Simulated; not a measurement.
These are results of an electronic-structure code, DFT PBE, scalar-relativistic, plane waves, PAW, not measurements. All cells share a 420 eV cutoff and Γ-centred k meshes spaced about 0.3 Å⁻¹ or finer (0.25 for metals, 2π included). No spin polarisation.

Relaxed structures of Mg₅Te₂, with energies over the first row. Coordination counts Mg atoms around Te (those within 1.25 times the shortest such distance or 1.15 times the sum of covalent radii; a plus sign parts nearer from farther groups; a slash parts the counts of unlike sites).

| # | form | sites | V (Å³/atom) | coordination | ΔE (meV/atom) |
| --- | --- | --- | --- | --- | --- |
| 1 | P-3m1 | Mg 2d, 2d, 1a; Te 2d | 27.6 | Te 6+1 | 0 |
| 2 | R-3m | Mg 6c, 3a, 6c; Te 6c | 27.7 | Te 6 | 5 |
| 3 | R3m | Mg 9b, 3a, 3a; Te 3a, 3a | 26.1 | Te 7/3+6 | 36 |
| 4 | P4/mmm | Mg 4i, 1a; Te 1c, 1d | 26.0 | Te 8/12 | 37 |
| 5 | R-3m | Mg 6c, 9e; Te 3a, 3b | 25.7 | Te 8/6+6 | 44 |

A further structure, relaxed alike:

```
Mg Te
1.0
     6.36307    0.00000    0.00000
     0.00000    6.36307    0.00000
     0.00000    0.00000    4.50266
Mg Te
5 2
Cartesian
  4.8265 4.8265 0.0000
  1.5366 1.5366 0.0000
  1.5366 4.8265 0.0000
  4.8265 1.5366 0.0000
  3.1815 3.1815 2.2513
  3.1815 0.0000 2.2513
  0.0000 3.1815 2.2513
```

Q: Place it among the others.

A: It is the highest, 60 meV/atom above row 1, with space group P4/mmm (No. 123) and 26.0 Å³/atom. Counting Mg atoms around Te, this cell has Te 10 and row 1 has Te 6+1. Mg on a site of symmetry m2m is surrounded by 6 Mg at 3.07–3.29 Å and 4 Te at 3.18 Å; Mg on a site of symmetry 4/mmm is surrounded by 4 Te at 3.18 Å and 8 Mg at 3.24 Å; Te has 10 Mg at 3.18 Å.

For metals, differences of a few meV/atom aren't resolved. These runs have no spin–orbit coupling, which can matter for Te. Row 1 has imaginary phonons (to 85i cm⁻¹), so it is a saddle point at this level. Other cells relaxed within their symmetry can be saddle points.

Wall times, where recorded: PBE cell relaxation (6 runs, 7 atoms), 75 s to 12 min each on one thread; PBE phonon run, 21 min on 3 threads. They ran on Intel Xeon at 2.7 GHz. Launch command of the longest: `dft run input.yaml --threads 3 --pin off --max-ram 7680MiB --backend cpu --events-out ev --progress --plain --runs-dir out`. Each time covers all that its run computed. The hosts were shared, and the program was a development build.
